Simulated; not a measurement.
The calculation used an electronic-structure code, DFT PBE, scalar-relativistic, plane waves, PAW. Settings: cutoff 420 eV, Γ-centred meshes spaced at most about 0.3 Å⁻¹, and about 0.25 Å⁻¹ or finer for metals (2π included), Gaussian smearing. No spin polarisation.

These are static total energies at zero pressure.

Two forms of CaAl4O were relaxed alike.

A. Space group Cmmm (No. 65), orthorhombic, a = 5.558 Å, b = 8.266 Å, c = 4.664 Å. Around Ca lie 2 Al at 2.85 Å and 4 Al at 3.06 Å; Al on a site of symmetry m2m is surrounded by 1 Al at 2.56 Å, 2 O at 2.66 Å, 4 Al at 2.83 Å, 1 Ca at 2.85 Å, 2 Ca at 3.06 Å and 2 Al at 3.19 Å; Al on a site of symmetry 2/m is surrounded by 2 O at 2.49 Å and 6 Al at 2.78–2.83 Å; around O lie 4 Al at 2.49 Å and 4 Al at 2.66 Å.

B. Space group P-6m2 (No. 187), hexagonal, a = 5.631 Å, c = 3.987 Å. Ca is surrounded by 3 Al at 3.25 Å, 3 O at 3.25 Å and 12 Al at 3.45 Å; around Al on a site of symmetry -6m2 lie 6 Al at 2.63 Å, 3 Ca at 3.25 Å and 3 O at 3.25 Å; Al on a site of symmetry mm2 is surrounded by 2 O at 2.52 Å, 4 Al at 2.63–2.66 Å, 2 Al at 2.97 Å and 4 Ca at 3.45 Å; around O lie 6 Al at 2.52 Å, 3 Ca at 3.25 Å and 3 Al at 3.25 Å.

Question: Which form is favoured at zero pressure, and by what margin per atom?

Answer: B is lower, by 18 meV/atom. A has space group Cmmm (No. 65), 17.9 Å³/atom and no gap on its mesh; B has space group P-6m2 (No. 187), 18.2 Å³/atom and no gap. The shortest distance is 2.49 Å (Al–O) in A and 2.52 Å (Al–O) in B. Both come from invented guesses. Shaken at random and relaxed again, B falls into a cell with space group Pm (No. 6), 0.59 eV/atom lower and the lowest form computed, so it is a saddle point or a shallow minimum.

The k mesh leaves some 4 meV/atom of noise in the energy of each metallic cell. A magnetic state wasn't ruled out in cells without spin, among them Cmmm, P-6m2. Cells without such a test can be saddle points. Some candidate types were left out of the draw beforehand, so a known form may be missing.
